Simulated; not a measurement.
**Ba₂Al: rattling a relaxed structure**

Theory: DFT PBE, scalar-relativistic, plane waves, PAW. Plane waves to 420 eV, a k mesh through Γ of 10×10×10 on the computed 3-atom cell and Gaussian smearing (0.10 eV); no spin polarisation.

The cell below (3 atoms, Fm-3m (No. 225)) is relaxed within its symmetry. It is a trial structure, and others of Ba₂Al can lie lower.

```
CELL_PARAMETERS angstrom
0.00000 4.15976 4.15976
4.15976 0.00000 4.15976
4.15976 4.15976 0.00000
ATOMIC_POSITIONS crystal
Ba 0.25000 0.25000 0.25000
Ba 0.75000 0.75000 0.75000
Al 0.00000 0.00000 0.00000
```

For the test a repeat of it with 6 atoms was strained at random by about 1.5 %, the atoms were moved at random (σ = 0.15 Å), and all was relaxed without symmetry on a coarse k mesh with 0.1 eV smearing.

The k mesh leaves about 4 meV/atom of noise in metals.

Problem. What happens?

Solution. It returns to Fm-3m (No. 225), within 1 meV/atom of the start's energy. No instability shows in this cell, though one random start can't exclude a very soft mode.

Cost: 3 runs of about 7.2 core-minutes in all, on Intel Xeon Platinum 8488C (Sapphire Rapids) (shared hosts).